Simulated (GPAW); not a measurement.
# RbBr (Fm-3m): the Br K absorption edge

What does one-electron theory with a core hole give for the Br K edge of RbBr (Fm-3m)?

Program: GPAW 26.7.0. Level of theory: X-ray absorption from dipole matrix elements to empty bands, plane-wave PAW PBE. Results are calculated unless marked as measured.

The database entry behind the starting cell differs from later determinations by our own check (about 0.5 % short), so it need not match the best structure at ambient conditions.

### Step 1. Set-up

It takes space group Fm-3m (No. 225, cubic). The conventional cell has a = 6.854 Å, b = 6.854 Å, c = 6.854 Å, α = 90.00°, β = 90.00°, γ = 90.00°. Nearest to Rb lie 6 Br at 3.43 Å. Nearest to Br lie 6 Rb at 3.43 Å. Farther neighbours and most contacts between anions are not listed.

### Step 2. Ground state of the crystal

A plain self-consistent run shows whether there is a gap, which decides the set-up of the core-hole run.

The input, scf.py:

```python
import numpy as np
from ase import Atoms
from ase.parallel import parprint, paropen
from gpaw import GPAW, PW, FermiDirac, Mixer, MixerDif, setup_paths
from gpaw.test import gen
setup_paths.insert(0, '.')
gen('Br', name='nch1s', xcname='PBE', corehole=(1, 0, 0), write_xml=True)
from gpaw.mpi import world
world.barrier()

atoms = Atoms('RbBr',
    cell=[[0, 3.427, 3.427],
     [3.427, 0, 3.427],
     [3.427, 3.427, 0]],
    scaled_positions=[[0, 0, 0],
     [0.5, 0.5, 0.5]],
    pbc=True)
atoms.calc = calc = GPAW(legacy_gpaw=True, mode=PW(430, force_complex_dtype=True), xc='PBE', setups={1: 'nch1s'},
    kpts={'size': (6, 6, 6), 'gamma': True}, occupations=FermiDirac(0.05),
    charge=0, mixer=Mixer(0.1, 5, 50), maxiter=150,
    convergence={'density': 0.0001, 'eigenstates': 1e-6}, txt='scf.txt')
energy = atoms.get_potential_energy() + calc.get_reference_energy()
ef = calc.get_fermi_level()
out = dict(energy=energy, fermi=ef, forces=atoms.get_forces().tolist())
parprint(f'all-electron energy {energy:.4f} eV, Fermi level {ef:.4f} eV')
ev = np.array([[calc.get_eigenvalues(k, s) for k in range(len(calc.get_ibz_k_points()))] for s in range(calc.get_number_of_spins())])
out['homo'], out['lumo'], out['counts'] = ev[ev < ef].max(), ev[ev > ef].min(), sorted(set((ev < ef).sum((0, 2)).tolist()))
out['filled'] = (ev[:, 0] < ef).sum(1).tolist()
import json
with paropen('out.json', 'w') as f:
    json.dump(out, f)
```

On the command line:

```
> OMP_NUM_THREADS=1 mpirun -n 4 gpaw python scf.py
```

Numbers of over 12 decimals in the logs are rounded to 6 here.

Output:

```text
Input parameters:
  convergence: {density: 0.0001,
                eigenstates: 1e-06}
  kpts: {gamma: True,
         size: (6, 6, 6)}
  maxiter: 150
  mixer: {backend: pulay,
          beta: 0.1,
          method: separate,
          nmaxold: 5,
          weight: 50}
  mode: {ecut: 430.0,
         force_complex_dtype: True,
         name: pw}
  occupations: {fixmagmom: False,
                name: fermi-dirac,
                width: 0.05}
  setups: {1: nch1s}
  xc: PBE

Initialize ...

[... PAW data sets ...]

Reference energy: -152005.601031  # eV

Spin-paired calculation

[... convergence settings ...]
Symmetries present (total): 48
  [... symmetry matrices ...]

216 k-points: 6 x 6 x 6 Monkhorst-Pack grid + [1/12,1/12,1/12]
16 k-points in the irreducible part of the Brillouin zone
       k-points in crystal coordinates                weights
   0:     0.00000000    0.00000000    0.00000000          1/216
   1:     0.16666667    0.16666667    0.00000000          6/216
   2:     0.16666667    0.16666667    0.16666667          8/216
   3:     0.33333333    0.16666667    0.16666667         12/216
   4:     0.33333333    0.33333333   -0.33333333         12/216
   5:     0.33333333    0.33333333    0.00000000          6/216
   6:     0.33333333    0.33333333    0.16666667         24/216
   7:     0.33333333    0.33333333    0.33333333          8/216
   8:     0.50000000    0.33333333   -0.33333333         24/216
   9:     0.50000000    0.33333333   -0.16666667         12/216
          ...
  15:     0.50000000    0.50000000    0.50000000          4/216

Wave functions: Plane wave expansion
  Cutoff energy: 430.000 eV
  Number of coefficients (min, max): 1621, 1660
  Pulay-stress correction: 0.000000 eV/Ang^3 (de/decut=0.000000)
  Using FFTW library
  Wavefunction extrapolation:
    Improved wavefunction reuse through dual PAW basis

Occupation numbers: Fermi-Dirac:
  width: 0.0500  # eV

Eigensolver
   Davidson(niter=2)

Densities:
  Coarse grid: 24*24*24 grid
  Fine grid: 48*48*48 grid
  Total Charge: 0.000000

Density mixing:
  Method: separate
  Backend: pulay
  Linear mixing parameter: 0.1
  old densities: 5
  Width of damping distribution: 1.1
  Damping of long wavelength oscillations: 50

[... Hamiltonian set-up ...]
Number of atoms: 2
Number of atomic orbitals: 9
Number of bands in calculation: 9
Number of valence electrons: 16
Bands to converge: occupied

... initialized

Initializing position-dependent things.

Density initialized from atomic densities
Creating initial wave functions:
  9 bands from LCAO basis set

                  Br

       Rb

Atomic positions and initial magnetic moments

Positions:
   0 Rb     0.000000    0.000000    0.000000    ( 0.0000,  0.0000,  0.0000)
   1 Br     3.427000    3.427000    3.427000    ( 0.0000,  0.0000,  0.0000)

Unit cell:
           periodic     x           y           z      points  spacing
  1. axis:    yes    0.000000    3.427000    3.427000    24     0.1649
  2. axis:    yes    3.427000    0.000000    3.427000    24     0.1649
  3. axis:    yes    3.427000    3.427000    0.000000    24     0.1649

  Lengths:   4.846510   4.846510   4.846510
  Angles:   60.000000  60.000000  60.000000

Effective grid spacing dv^(1/3) = 0.1799

iter:   1    -6.181182
iter:   2    -6.121200   -2.30  -1.28
iter:   3    -6.033753   -2.18  -1.36
iter:   4    -6.061216   -2.14  -1.57
iter:   5    -6.043935   -2.93  -1.82
iter:   6    -6.044614   -4.05  -2.63
iter:   7    -6.044365c  -4.09  -2.65
iter:   8    -6.044375c  -4.77  -2.95
iter:   9    -6.044359c  -6.21c -3.11
iter:  10    -6.044331c  -5.13  -3.24
iter:  11    -6.044329c  -6.99c -3.89
iter:  12    -6.044329c  -8.65c -4.58c

Converged after 12 iterations.

Dipole moment: (-0.000000, -0.000000, -0.000000) |e|*Ang

Energy contributions relative to reference atoms: (reference = -152005.601031)

Kinetic:        +10.382940
Potential:       -9.713033
External:        +0.000000
XC:              -6.631899
Entropy (-ST):   -0.000000
Local:           -0.082337
SIC:             +0.000000
--------------------------
Free energy:     -6.044329
Extrapolated:    -6.044329

Showing only first 2 kpts
 Kpt  Band  Eigenvalues  Occupancy
  0     6     -0.08240    2.00000
  0     7     -0.08240    2.00000
  0     8      4.28523    0.00000

  1     6     -0.13728    2.00000
  1     7     -0.13728    2.00000
  1     8      5.02522    0.00000

Fermi level: 1.54048

Gap: 4.368 eV
Transition (v -> c):
  (s=0, k=0, n=7, [0.00, 0.00, 0.00]) -> (s=0, k=0, n=8, [0.00, 0.00, 0.00])
No difference between direct/indirect transitions

Forces in eV/Ang:
  0 Rb    0.00000    0.00000    0.00000
  1 Br    0.00000    0.00000    0.00000
Scalar-relativistic atomic PBE calculation for Br (Bromine, Z=35)
Core hole in 1s state (1s occupation: 2.0)
600 radial gridpoints.
|------------------------------------------------|
|------------------------------------------------|
[... the atom generator's iteration count ...]

Energy contributions:
-------------------------
Kinetic:    +2660.719673
XC:           -92.076357
Potential:  -5174.252914
-------------------------
Total:      -2605.609598

state      eigenvalue         ekin         rmax
-----------------------------------------------
1s^2.0 :  -489.075600   624.441945        0.028
2s^2.0 :   -63.658309   122.285581        0.159
2p^6.0 :   -56.176442   118.783820        0.127
3s^2.0 :    -8.744304    29.230806        0.484
3p^6.0 :    -6.376294    26.535940        0.481
3d^10.0:    -2.451924    21.461596        0.431
4s^2.0 :    -0.739423     4.268004        1.420
4p^5.0 :    -0.288869     2.746496        1.669
-----------------------------------------------
(units: Bohr and Hartree)

Generating PAW setup
Kinetic energy of the core from tauc = 2673.310105
Cutoffs:
rc(s)=2.100
rc(p)=2.100
rc(d)=2.100
rc(vbar)=1.890
rc(comp)=2.100
rc(nct)=2.100

Kinetic energy of the core states: 2638.451183
Charge: 0.0
Core electrons: 28.0
Valence electrons: 7.0
Pseudo-core charge: 0.341532
Shape function alpha=2.268
Pseudo-electron charge 7.967037
state    eigenvalue         norm
--------------------------------
4s(2) :    -0.739423     1.281786
*s    :     0.260577
4p(5) :    -0.288869     1.012387
*p    :     0.711131
*d    :     0.000000
--------------------------------

Diagonalizing with gridspacing h=0.050

state   all-electron     PAW
-------------------------------
4s:      -0.739423    -0.739830
4p:      -0.288869    -0.289260
*d:                    0.042394
*f:                    0.074501
-------------------------------
all-electron energy -152011.6454 eV, Fermi level 1.5405 eV
```

It took 4.8 s on 4 MPI ranks of Intel Xeon Platinum 8488C (Sapphire Rapids), shared host; peak memory 0.17 GiB.

The mesh shows a gap of 4.37 eV, so the hole is first treated in a charged cell, without the excited electron.

### Step 3. Spectrum without a core hole, Br atom 2

Without a hole the spectrum is the empty density of states of the right symmetry on the absorber, weighted by matrix elements. It needs only the small cell and serves as the baseline. The data set with a hole of occupation 0 only carries the core orbital.

The absorber has 6 Rb at 3.43 Å (octahedral, site symmetry m-3m).

The input, xas.py:

```python
import numpy as np
from ase import Atoms
from ase.parallel import parprint, paropen
from gpaw import GPAW, PW, FermiDirac, Mixer, MixerDif, setup_paths
from gpaw.test import gen
setup_paths.insert(0, '.')
gen('Br', name='nch1s', xcname='PBE', corehole=(1, 0, 0), write_xml=True)
from gpaw.mpi import world
world.barrier()

atoms = Atoms('RbBr',
    cell=[[0, 3.427, 3.427],
     [3.427, 0, 3.427],
     [3.427, 3.427, 0]],
    scaled_positions=[[0, 0, 0],
     [0.5, 0.5, 0.5]],
    pbc=True)
atoms.calc = calc = GPAW(legacy_gpaw=True, mode=PW(430, force_complex_dtype=True), xc='PBE', setups={1: 'nch1s'},
    kpts={'size': (6, 6, 6), 'gamma': True}, occupations=FermiDirac(0.02),
    charge=0, mixer=Mixer(0.1, 5, 50), maxiter=150,
    convergence={'density': 0.0001, 'eigenstates': 1e-6}, txt='scf.txt')
energy = atoms.get_potential_energy() + calc.get_reference_energy()
ef = calc.get_fermi_level()
out = dict(energy=energy, fermi=ef, forces=atoms.get_forces().tolist())
parprint(f'all-electron energy {energy:.4f} eV, Fermi level {ef:.4f} eV')
ev = np.array([[calc.get_eigenvalues(k, s) for k in range(len(calc.get_ibz_k_points()))] for s in range(calc.get_number_of_spins())])
out['homo'], out['lumo'], out['counts'] = ev[ev < ef].max(), ev[ev > ef].min(), sorted(set((ev < ef).sum((0, 2)).tolist()))
out['filled'] = (ev[:, 0] < ef).sum(1).tolist()

from ase.units import Ha
from gpaw.xas import dipole_matrix_elements
nb = int(calc.get_number_of_electrons() / 2) + 51
top, nb = nb, nb + 8 + nb // 12
nscf = calc.fixed_density(kpts={'size': (5, 5, 5), 'gamma': True}, nbands=nb,
    convergence={'bands': top, 'eigenstates': 5e-3}, maxiter=60, txt='nscf.txt')
cell = atoms.cell.array
ops = [cell.T @ U.T @ np.linalg.inv(cell.T) for U in nscf.wfs.kd.symmetry.op_scc]
filled = [8]  # bands filled in the ground state, by spin
E = np.arange(-25, 34, 0.1)
fwhm = np.interp(E, [4, 25], [2.52, 3.5])
Y, X, zero, highest = 0, 0, 1e9, 1e9
for spin in range(nscf.get_number_of_spins()):
    wfs = nscf.wfs
    mine = wfs.bd.get_slice()  # this rank's bands
    A = dipole_matrix_elements(wfs.setups[1])
    eps = np.zeros((wfs.kd.nibzkpts, nb))
    d = np.zeros((3, A.shape[1], wfs.kd.nibzkpts, nb), complex)
    for kpt in wfs.kpt_u:
        if kpt.s == spin and 1 in kpt.P_ani:
            eps[kpt.k, mine] = kpt.eps_n * Ha
            d[:, :, kpt.k, mine] = (kpt.weight * wfs.nspins / 2) ** 0.5 * np.inner(A, kpt.P_ani[1])
    world.sum(eps)
    world.sum(d)
    T = np.einsum('amkn,bmkn->abkn', d, d.conj()).real
    T = sum(np.einsum('ai,ijkn,bj->abkn', R, T, R) for R in ops) / len(ops)
    empty = np.ones_like(eps, bool) & (np.arange(nb) >= filled[spin])
    zero, highest = min(zero, eps[empty].min()), min(highest, eps[:, top - 1].min())
    lines = [(eps, T, empty)] if spin == 0 else lines + [(eps, T, empty)]
for eps, T, empty in lines:
    f = np.einsum('aakn->akn', T).reshape(3, -1)
    x = eps.ravel() - zero
    w = np.interp(x, E, fwhm) / 2.35482
    g = np.exp(-0.5 * ((E[:, None] - x) / w) ** 2) / (w * (2 * np.pi) ** 0.5)
    Y = Y + (f * empty.ravel()) @ g.T
    X = X + (f * ~empty.ravel()) @ g.T
out.update(E=E.round(2).tolist(), xas=Y.tolist(), xes=X.tolist(), zero=zero, valid=highest - zero, nk=len(eps), nb=nb)
for i in range(0, len(E), 10):
    parprint(f'{E[i]:7.2f}', *(f'{v:10.3e}' for v in Y[:, i]))
import json
with paropen('out.json', 'w') as f:
    json.dump(out, f)
```

On the command line:

```
> OMP_NUM_THREADS=1 mpirun -n 4 gpaw python xas.py
```

Output:

```text
Input parameters:
  convergence: {density: 0.0001,
                eigenstates: 1e-06}
  kpts: {gamma: True,
         size: (6, 6, 6)}
  maxiter: 150
  mixer: {backend: pulay,
          beta: 0.1,
          method: separate,
          nmaxold: 5,
          weight: 50}
  mode: {ecut: 430.0,
         force_complex_dtype: True,
         name: pw}
  occupations: {fixmagmom: False,
                name: fermi-dirac,
[...]
*p    :     0.711131
*d    :     0.000000
--------------------------------

Diagonalizing with gridspacing h=0.050

state   all-electron     PAW
-------------------------------
4s:      -0.739423    -0.739830
4p:      -0.288869    -0.289260
*d:                    0.042394
*f:                    0.074501
-------------------------------
all-electron energy -152011.6454 eV, Fermi level 1.5405 eV
[...]
32.00  7.032e-08  7.032e-08  7.032e-08
  33.00  7.497e-08  7.497e-08  7.497e-08
[key lines of the parts left out:]
Converged after 12 iterations.
Dipole moment: (-0.000000, -0.000000, -0.000000) |e|*Ang
Free energy:     -6.044329
Fermi level: 1.54048
```

The job ended after 7.3 s (4 MPI ranks; peak memory 0.19 GiB).

The Br K spectrum, Br atom 2, no core hole (energy from the lowest empty level; intensity scaled to a mean of 1 over the first 20 eV):

```tsv
E (eV)	intensity
-2.0	0.00
-1.4	0.01
-0.8	0.02
-0.2	0.07
0.4	0.16
1.0	0.34
1.6	0.58
2.2	0.85
2.8	1.05
3.4	1.15
4.0	1.22
4.6	1.28
5.2	1.34
5.8	1.38
6.4	1.39
7.0	1.34
7.6	1.20
8.2	1.01
8.8	0.88
9.4	0.85
10.0	0.90
10.6	0.96
11.2	0.98
11.8	0.96
12.4	0.95
13.0	0.95
13.6	0.96
14.2	0.97
14.8	0.97
15.4	0.94
16.0	0.91
16.6	0.91
17.2	0.96
17.8	1.06
18.4	1.17
19.0	1.23
19.6	1.22
20.2	1.15
20.8	1.05
21.4	1.00
22.0	1.02
22.6	1.08
23.2	1.13
23.8	1.13
24.4	1.08
25.0	1.00
25.6	0.94
26.2	0.91
26.8	0.93
27.4	0.99
28.0	1.04
28.6	1.07
29.2	1.07
29.8	1.03
30.4	0.98
```

Main maxima below 30 eV (height): 6.2 eV (1.39), 11.2 eV (0.98), 14.4 eV (0.97), 19.2 eV (1.24), 23.6 eV (1.14) and 28.8 eV (1.07). A K edge sees empty p states on the absorber.

The same matrix elements for filled bands give the Br K emission of Br atom 2 (ground-state approximation; energy from the lowest empty level, largest value 1):

```tsv
E (eV)	emission
-24.00	0.00
-23.25	0.00
-22.50	0.00
-21.75	0.00
-21.00	0.00
-20.25	0.00
-19.50	0.00
-18.75	0.00
-18.00	0.00
-17.25	0.00
-16.50	0.00
-15.75	0.00
-15.00	0.00
-14.25	0.00
-13.50	0.00
-12.75	0.00
-12.00	0.00
-11.25	0.00
-10.50	0.00
-9.75	0.00
-9.00	0.00
-8.25	0.01
-7.50	0.04
-6.75	0.19
-6.00	0.52
-5.25	0.90
-4.50	0.97
-3.75	0.66
-3.00	0.28
-2.25	0.07
-1.50	0.01
-0.75	0.00
0.00	0.00
0.75	0.00
1.50	0.00
2.25	0.00
3.00	0.00
```

Emission maxima: -4.8 eV (1.00).

### Step 4. Reference energy of the supercell

The photon energy needs a difference of total energies, so the cell and mesh of the coming hole run are first run without a hole.

Edit scf.py of step 2 so:

```diff
@@ -10,11 +10,17 @@
 
-atoms = Atoms('RbBr',
-    cell=[[0, 3.427, 3.427],
-     [3.427, 0, 3.427],
-     [3.427, 3.427, 0]],
+atoms = Atoms('Rb4Br4',
+    cell=[[0, -6.854, 0],
+     [-6.854, 0, 0],
+     [0, 0, -6.854]],
     scaled_positions=[[0, 0, 0],
-     [0.5, 0.5, 0.5]],
+     [0.5, 0, 0.5],
+     [0, 0.5, 0.5],
+     [0.5, 0.5, 0],
+     [0.5, 0.5, 0.5],
+     [0, 0.5, 0],
+     [0.5, 0, 0],
+     [0, 0, 0.5]],
     pbc=True)
-atoms.calc = calc = GPAW(legacy_gpaw=True, mode=PW(430, force_complex_dtype=True), xc='PBE', setups={1: 'nch1s'},
-    kpts={'size': (6, 6, 6), 'gamma': True}, occupations=FermiDirac(0.05),
+atoms.calc = calc = GPAW(legacy_gpaw=True, mode=PW(430, force_complex_dtype=True), xc='PBE', setups={4: 'nch1s'},
+    kpts={'size': (3, 3, 3), 'gamma': True}, occupations=FermiDirac(0.02),
     charge=0, mixer=Mixer(0.1, 5, 50), maxiter=150,
```

On the command line:

```
> OMP_NUM_THREADS=1 mpirun -n 4 gpaw python scf.py
```

Output:

```text
Input parameters:
  convergence: {density: 0.0001,
                eigenstates: 1e-06}
  kpts: {gamma: True,
         size: (3, 3, 3)}
  maxiter: 150
  mixer: {backend: pulay,
          beta: 0.1,
          method: separate,
          nmaxold: 5,
          weight: 50}
  mode: {ecut: 430.0,
         force_complex_dtype: True,
         name: pw}
  occupations: {fixmagmom: False,
                name: fermi-dirac,
[...]
4s(2) :    -0.739423     1.281786
*s    :     0.260577
4p(5) :    -0.288869     1.012387
*p    :     0.711131
*d    :     0.000000
--------------------------------

Diagonalizing with gridspacing h=0.050

state   all-electron     PAW
-------------------------------
4s:      -0.739423    -0.739830
4p:      -0.288869    -0.289260
*d:                    0.042394
*f:                    0.074501
-------------------------------
all-electron energy -608046.5802 eV, Fermi level 1.5405 eV
[key lines of the parts left out:]
Converged after 11 iterations.
Dipole moment: (0.000000, 0.000000, 0.000000) |e|*Ang
Free energy:    -24.178699
Fermi level: 1.54053
```

The job ended after 7.3 s (4 MPI ranks; peak memory 0.25 GiB).

Reference energy: -608046.580 eV with the cores included.

(Part 1 of 2 ends here.)

[Banner, clock and machine lines of the logs are left out without a mark of their own.]

[Logs are printed without paths, hosts, clocks, repeated set-up lines and the standing remarks that a program may print on its own settings, such as how far it seeks lower states.]

[Hosts, paths, dates, database ids (printed as entryN), source tags and the programs' standing remarks are cut or masked in the printed files.]

[Lists of maxima count a maximum above −3 eV only where it reaches 4 % of the highest in the window and stands out from its surroundings by 2 % of it (1.5 % where it reaches 55 %); shoulders and weaker maxima are passed over, and of the rest the first, up to two pre-edge ones and the few strongest are named.]
